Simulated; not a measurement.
**LaBi (NiAs-type structure)**

Level of theory: DFT, PBE with spin–orbit coupling, two-component spinors; plane waves to 420 eV with PAW datasets, Γ-centred 8×8×4 mesh, 0.05 eV Gaussian smearing. The datasets are the program's generated set soft_2.

```
La Bi
1.0
     4.65438    0.00000    0.00000
    -2.32719    4.03081    0.00000
     0.00000    0.00000    8.15764
La Bi
2 2
Direct
  0.00000 0.00000 0.00000
  0.00000 0.00000 0.50000
  0.33333 0.66667 0.25000
  0.66667 0.33333 0.75000
```

This is a trial structure: such lanthanide and actinide compounds mostly take the rock-salt structure.

The pressure at this geometry is -0.2 GPa.

**Question.** Which orbitals carry the states at the Fermi level, and how many states are there?

**Answer.** Within 0.1 eV of it: La 5d 61 %, Bi 6p 26 %, La 4f 11 % (shares among the projected shells; no valence p shell of La is among them). The density of states at the Fermi level is about 0.5 states/eV per cell, averaged over 0.3 eV.

Density of states (tetrahedra, averaged over 0.5 eV; states/eV per cell of 4 atoms; energy in eV from the Fermi level):

```csv
E (eV),DOS
-3.60,0.01
-3.10,2.81
-2.60,4.35
-2.10,1.29
-1.60,5.85
-1.10,4.55
-0.60,4.30
-0.10,0.95
0.40,2.15
0.90,3.56
```

Formal charges La³⁺, Bi³⁻ balance and leave closed shells on every ion, yet the run finds no gap: the anions' valence bands overlap the cations' empty bands by 0.5 eV on the mesh. A better functional would shrink the overlap, but with one this large it would likely leave a semimetal or metal.

Wall time of the runs with 4 atoms in the input: PBE single point, 39 s; PBE single point with spin-orbit coupling, 60 s. They ran on 2 threads of Arm Neoverse V1. Launch command: `dft run input.yaml --threads 2 --pin off --max-ram 2662MiB --backend cpu --events-out ev --progress --plain --runs-dir out`. This isn't a like-for-like benchmark. The hosts were shared with other jobs. The program was a development build.
